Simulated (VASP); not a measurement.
TiCl2:

```
Ti Cl
1.0
     0.00000    2.71145    2.71145
     2.71145    0.00000    2.71145
     2.71145    2.71145    0.00000
Ti Cl
1 2
Direct
  0.00000 0.00000 0.00000
  0.25000 0.25000 0.25000
  0.75000 0.75000 0.75000
```

The cell comes from a database or a generator and needn't be the stable form of this composition.

The cell isn't the ideal one: cell and atoms relaxed from a first guess.

- Program: VASP 6.6.1
- Task: relaxation of cell and atoms
- Functional: PBE
- Potentials or basis: VASP PAW PBE potentials, release 64 (Ti_sv, Cl)
- Cutoff: 600 eV
- k mesh: 12 × 12 × 12
- Occupations: fermi-dirac, width 0.08 eV
- Spin: no spin polarisation

At the start: pressure 57.4 GPa; volume 13.29 Å³/atom.

Q: Where does the relaxation end?

A: Over 5 steps the energy falls by 788.0 meV/atom and the volume is 19.61 Å³/atom (+47.5 %); space group Fm-3m (No. 225, to 0.05 Å).

Step by step:
| step | energy change (eV) | largest force (eV/Å) | pressure (GPa) | volume (Å³) |
| --- | --- | --- | --- | --- |
| 1 | 0.0000 | 0.0000 | 57.41 | 39.87 |
| 2 | -1.8817 | 0.0000 | -8.10 | 74.14 |
| 3 | -2.3631 | 0.0000 | 0.56 | 58.29 |
| 4 | -2.3638 | 0.0000 | -0.23 | 59.05 |
| 5 | -2.3640 | 0.0000 | -0.02 | 58.82 |

Final structure:
```
Ti Cl
1.0
     0.00000    3.08676    3.08676
     3.08676    0.00000    3.08676
     3.08676    3.08676    0.00000
Ti Cl
1 2
Cartesian
  0.0000 0.0000 0.0000
  1.5434 1.5434 1.5434
  4.6301 4.6301 4.6301
```

Caveat: the volume moved by over 15 % at a fixed basis, so the end points are rough.

Timing: the PBE cell relaxation behind this (3 atoms in its input) needed 99 s on one MPI rank of Intel Xeon 6975P-C (Granite Rapids). Command: `mpirun -np 1 vasp_std > vasp.out`. The host was shared with other jobs, which can slow a run.
